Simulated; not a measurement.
Two runs on GeS

The structure comes from a relaxation in the same program, started in the zincblende type, and has space group F-43m. Whether it is a known phase or the ground state wasn't checked.

First run: DFT, PBE, all-electron LAPW, Dirac equation with spin-orbit coupling.

Command: `dft run input.yaml --threads 1 --pin off --max-ram 2048MiB --backend cpu --events-out ev --progress --plain --runs-dir out` The run took about 120 s on 1 thread of a shared machine.

```yaml
crystal:
  lattice:
    - [0.0, 3.046853342, 3.046853342]
    - [3.046853342, 0.0, 3.046853342]
    - [3.046853342, 3.046853342, 0.0]
  atoms:
    - { symbol: Ge, position: [0.0, 0.0, 0.0] }
    - { symbol: S, position: [0.25, 0.25, 0.25] }
kpoints:
  mp_grid: { grid: [12, 12, 12] }
  band_path:
    path:
      - [0.0, 0.0, 0.0]
      - [-0.5, -0.5, 0.0]
      - [-0.375, -0.375, 0.25]
      - [-0.375, 0.0, 0.375]
      - [0.0, 0.0, 0.0]
      - [0.0, 0.0, 0.5]
      - [-0.5, -0.25, 0.25]
      - [-0.5, -0.5, 0.0]
    npoints: 5
scf:
  occupations: { method: fermi_dirac, width: 0.08 }
hamiltonian:
  xc: pbe
  pseudopotentials: { kind: all_electron, lapw: { basis_error: 0.0005 } }
output:
  forces: true
  stress: true
  eigenvalues: true
magnetization:
  noncollinear: true
  spin_orbit: true
```

Result: converged; pressure 0.04 GPa; a gap of under 0.03 eV on the k mesh; 7 SCF iterations.

The input is then changed:

```diff
@@ -8,5 +8,5 @@
     - { symbol: S, position: [0.25, 0.25, 0.25] }
 kpoints:
-  mp_grid: { grid: [12, 12, 12] }
+  mp_grid: { grid: [4, 4, 4] }
   band_path:
     path:
@@ -32,3 +32,4 @@
   noncollinear: true
   spin_orbit: true
+accuracy: low
```

**Question.** Predict the outcome of the changed run.

**Answer.** It converged; energy at zero smearing -9.8 meV/atom from the first run; pressure -0.64 GPa; gap on the k mesh 0.04 eV; 7 SCF iterations.
